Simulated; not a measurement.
# CdSe: pressure and energy less free atoms against volume scale

Results calculated with an electronic-structure code, not measured. Periodic Kohn-Sham DFT of a crystal at fixed atoms, scaled to volume_scale times the given cell; pressure positive in compression, energy less spherical unpolarised free atoms, largest_vzz the field gradient of largest size among the nuclei.

The cell before it is scaled or strained (space group Fm-3m, No. 225):
```
cell vectors (Å)
   0.0000     2.8691     2.8691
   2.8691     0.0000     2.8691
   2.8691     2.8691     0.0000
atoms (fractions of the cell vectors)
Cd  0.00000  0.00000  0.00000
Se  0.50000  0.50000  0.50000
```

Settings of every row: method all-electron LAPW; functional PBE; relativity scalar; k mesh 12x12x12; filling fermi-dirac; smearing width 0.03 eV; basis error target 1 meV/atom; nucleus gaussian.

Atom start moment: 0 on all atoms.

Limits: the cell comes from a prototype or a list of computed structures and needn't be the stable phase.

| row | volume scale | V (Å³/atom) | pressure (GPa) | energy less free atoms (eV/atom) |
| --- | --- | --- | --- | --- |
| 1 | 0.9405 | 22.212 | 4.237 | -2.5873 |
| 2 | 0.97 | 22.909 | 1.935 | -2.6006 |
| 3 | 1 | 23.617 | -0.033 | -2.6047 |
| 4 | 1.03 | 24.326 | ? | ? |
| 5 | 1.06 | 25.035 | -3.061 | -2.5902 |

Question: what pressure and energy less free atoms should row 4 give?

Worked fit of pressure. Take u = (V_r/V)^(2/3) − 1 with V_r = 23.263 Å³ an atom, which is twice the finite (Eulerian) strain; such expansions in the strain, on which the Birch-Murnaghan equation of state is built, carry the rest volume and the bulk modulus. The shown rows have u = 0.0313, 0.01028, -0.01002, -0.04776. Least squares give pressure = 0.9084 + 97.123 × u + 293.53 × u² GPa; a straight line predicts inner rows, each left out in turn, worse (root mean square 0.29 against 0.0058 GPa). The rows lie off it by 0.001, -0.003, 0.002, 0.000. The pressure vanishes at u = -0.0096, or V = 23.6 Å³ an atom, and there the bulk modulus at fixed shape and fractions is B = −V dP/dV = (2/3)(1 + u) dP/du = 60.4 GPa. The withheld row has u = -0.02935, so the fit gives 0.9084 + 97.123 × (-0.02935) + 293.53 × (-0.02935)² = -1.689 GPa.

The calculation gave -1.678 GPa. The fit lies 0.011 GPa (0.15 % of the column's range) below it; its largest miss of a shown row is 0.003 GPa.

Worked fit of energy less free atoms. Take u = (V_r/V)^(2/3) − 1 with V_r = 23.263 Å³ an atom, which is twice the finite (Eulerian) strain; such expansions in the strain, on which the Birch-Murnaghan equation of state is built, carry the rest volume and the bulk modulus. The shown rows have u = 0.0313, 0.01028, -0.01002, -0.04776. Least squares give energy less free atoms = −2.60372 + 0.2044 × u + 10.211 × u² eV/atom; a straight line predicts inner rows, each left out in turn, worse (root mean square 0.01 against 0.00012 eV/atom). The rows lie off it by 0.0000, -0.0001, 0.0000, 0.0000. Its lowest point lies at u = -0.0100, or V = 23.62 Å³ an atom, and the curvature there gives the bulk modulus at fixed shape and fractions, B = (4/9)(1 + u)² E″(u)/V = 60.3 GPa. The withheld row has u = -0.02935, so the fit gives −2.60372 + 0.2044 × (-0.02935) + 10.211 × (-0.02935)² = -2.6009 eV/atom.

The calculation gave -2.6008 eV/atom. The fit lies 0.0001 eV/atom (0.57 % of the column's range) below it, one unit of the last digit.

Cost: 5 timed runs behind this (inputs of 2 atoms) took 12 to 15 s of wall time each (median 13 s), on one thread (processor not recorded). Launch command: `dft run input.yaml --threads 1 --pin off --max-ram 2048MiB --backend cpu --events-out ev --progress --plain --runs-dir out`. The program was a development build.
